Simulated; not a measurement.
## LaNi$_{2}$ single point

Input file of the program:

```yaml
crystal:
  lattice:
    - [0.0, 3.666032, 3.666032]
    - [3.666032, 0.0, 3.666032]
    - [3.666032, 3.666032, 0.0]
  atoms:
    - { symbol: Ni, position: [0.625, 0.625, 0.625] }
    - { symbol: Ni, position: [0.125, 0.625, 0.625] }
    - { symbol: Ni, position: [0.625, 0.625, 0.125] }
    - { symbol: Ni, position: [0.625, 0.125, 0.625] }
    - { symbol: La, position: [0.0, 0.0, 0.0] }
    - { symbol: La, position: [0.25, 0.25, 0.25] }
  symmetry: { tolerance: 0.0003 }
kpoints:
  mp_grid: { grid: [8, 8, 8], shift: [0, 0, 0] }
  band_path:
    path:
      - [0.0, 0.0, 0.0]
      - [0.5, 0.0, 0.5]
      - [0.625, 0.25, 0.625]
      - [0.375, 0.375, 0.75]
      - [0.0, 0.0, 0.0]
      - [0.5, 0.5, 0.5]
      - [0.5, 0.25, 0.75]
      - [0.5, 0.0, 0.5]
    npoints: 8
magnetization:
  spin_polarized: false
scf:
  occupations: { method: fermi_dirac }
  lower_state_search: "off"
  max_iter: 200
hamiltonian:
  pseudopotentials: { kind: paw }
  xc: pbe
basis:
  ecutwfc: 420
  fft_grid_basis: typed
output:
  forces: true
  stress: true
  eigenvalues: true
  bader: true
  populations: true
  elf: true
  write_potential: true
  volumetric_format: npy
  dos:
    e_range: [-12, 8]
    de: 0.05
    projected: { site_lists: { La: [La], Ni: [Ni] } }
checkpoint:
  read: saved_state
```

The run starts from an earlier solution of this cell. 

Parts of the output:

```
La: projections on atomic orbitals take those of the free atom [Kr 4d10] 4f0 5s2 5p6 5d1 6s2, of charge +0.00 (hamiltonian.pseudopotentials.projection_atoms); the dataset's partial waves leave at most 1.9e-5 of an orbital's norm unspanned inside its sphere
Pseudopotentials: kind: paw
Pseudopotential: Ni, paw, valence charge 18, recommended cutoff 420 eV (normal), Ni.paw
Pseudopotential: La, paw, valence charge 11, recommended cutoff 420 eV (normal), La.paw
Functional definition: PBE
  exchange = pbe_x(kappa = kappa, mu = beta*pi^2/3)
  correlation = pbe_c(beta = beta)
Crystal: 6 atoms, lattice volume = 98.541 Å³
Basis set: ecut = 420 eV, 1917 PW (Γ), exchange–correlation on 72×72×72 points (8 copies of the dense FFT grid, shifted against one another)
Bands: 57, of which v1, the nominal top of the filled ones, is band 47 counted from 1 (46 counted from 0)
Symmetry: 48 space group operations
Space group: Fd-3m (ITA 227), of the structure as read, at distance tolerance 1.4e-3 Å
k-points: 29 of 512
Initial density: read from a saved state, or passed on in memory by an earlier SCF of this step, an earlier step, the calling program or the single point that the run made first
Functional: x = pbe(κ = 0.804, μ = 0.2195), c = pbe(β = 0.0667)
SCF iter   1: F=—  Δρ=1.71e-3  dr2=1.45e-3
SCF iter   2: F=—  Δρ=8.13e-4  dr2=4.02e-4
SCF iter   3: F=—  Δρ=2.74e-4  dr2=5.42e-5
SCF iter   4: F=—  Δρ=4.61e-5  dr2=2.15e-6
SCF iter   5: F=—  Δρ=2.00e-5  dr2=3.96e-7
SCF iter   6: F=-35861.0005 eV  Δρ=2.68e-6  dr2=5.06e-9
Free energy (F): -35861.0005 eV
Harris-Foulkes:  -35861.0005 eV  (|F-HF|=7.71e-10)
Internal energy: -35860.8769 eV  (E = F + TS)
E sigma→0 (E₀):  -35860.9387 eV
Entropy (-TS):   -0.1237 eV (-20.609 meV/atom)
Fermi energy:    16.6135 eV
--- Per-component energies (eV) ---
  E_band       = -1204.7792
  E_kinetic    = 1528.2382
  E_local      = -17936.7024  (includes V_loc(G=0)·N_el)
  E_nonlocal   = 2740.0289
  E_hartree    = 7722.3674
  E_xc         = -621.1229
  E_vxc        = -736.9530  (∫ρ·V_xc dr)
  E_paw        = -17360.7236  (= ΣΔE_a)
  E_vpaw       = -2244.1364  (= ΣTr[D̂ρ^β])
  E_aug_tail   = 0.0021  (compensation charges beyond the density's cutoff)
  E_ewald      = -11932.9646
  E_smearing   = -0.1237  (= −TS)
--- Forces (eV/Å), atoms counted from 1 ---
  atom   1  Ni     0.0000     0.0000     0.0000
  atom   2  Ni     0.0000     0.0000     0.0000
  atom   3  Ni     0.0000     0.0000     0.0000
  atom   4  Ni     0.0000     0.0000     0.0000
  atom   5  La     0.0000     0.0000     0.0000
  atom   6  La     0.0000     0.0000     0.0000
--- Stress (GPa, compression-positive) ---
        1.8397       0.0000       0.0000
        0.0000       1.8397       0.0000
        0.0000       0.0000       1.8397
  P = ⅓ Tr σ = 1.8397 GPa (18.397 kbar)
--- Löwdin populations: 6 sites ---
  site symbol       q [e]
     0     Ni     17.6214
     1     Ni     17.6214
     2     Ni     17.6214
     3     Ni     17.6214
     4     La     11.4058
     5     La     11.4058
  spilling = 0.0075 (of n_electrons = 94.0000)
```

Origin: a known structure type with other elements, at an estimated volume, so it need not be a known compound. Caveats: no spin polarisation, so a magnetic state may lie lower; f levels without a U or exact exchange are poorly placed.

The run behind this (6 atoms in its input) took 26 s on one thread (processor not recorded). The program was a development build.
